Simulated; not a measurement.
## Two states of FeSnF$_{6}$

```
F Fe Sn
1.0
     5.28677   -0.00158    0.01111
    -2.64475    4.54855   -0.01568
    -2.63395    1.50632    4.73231
F Fe Sn
6 1 1
Direct
  0.46180 0.99659 0.27032
  0.00207 0.11865 0.28938
  0.83253 0.62981 0.20490
  0.61696 0.07107 0.76839
  0.01205 0.75565 0.78806
  0.21440 0.37952 0.80507
  0.48510 0.51012 0.47704
  0.98813 0.00600 0.00315
```

Method: LDA, with U_eff = 3.99 eV on Fe d, V = 1.31 eV between Fe d and F p within 2.772 Å (all-electron-ortho-atomic projectors); PAW, plane waves to 420 eV, 4×4×4 Γ-centred mesh, fermi-dirac occupations (width 0.1 eV), atoms fixed.

State A: no moments (no spin polarisation). State B: Fe7 up (collinear spin).

Task: Which state is lower, and how do they differ?

Result: State B is lower by 395.9 meV an atom at zero smearing.

```
state  free energy (meV/atom)  largest moment in a small sphere (μB)  net moment (μB/cell)  gap on mesh (eV)  pressure (GPa)  largest force (eV/Å)
    A                   395.9                                   0.00                  0.00              2.58            -4.0                  7.27
    B                     0.0                                   3.59                  4.00              2.67            -2.2                  7.08
```

Origin: a strained cell with displaced atoms, so it need not be a known compound. Caveats: no spin-orbit coupling, which can shift this gap by tenths of an eV; atoms or cell far from equilibrium; gaps of Fe, Co and Ni magnets come out low on these datasets.

Cost: of two timed runs behind this (inputs of 8 atoms), the shorter took 80 s of wall time and the longer 1.7 min, on one thread (processor not recorded). The program was a development build.
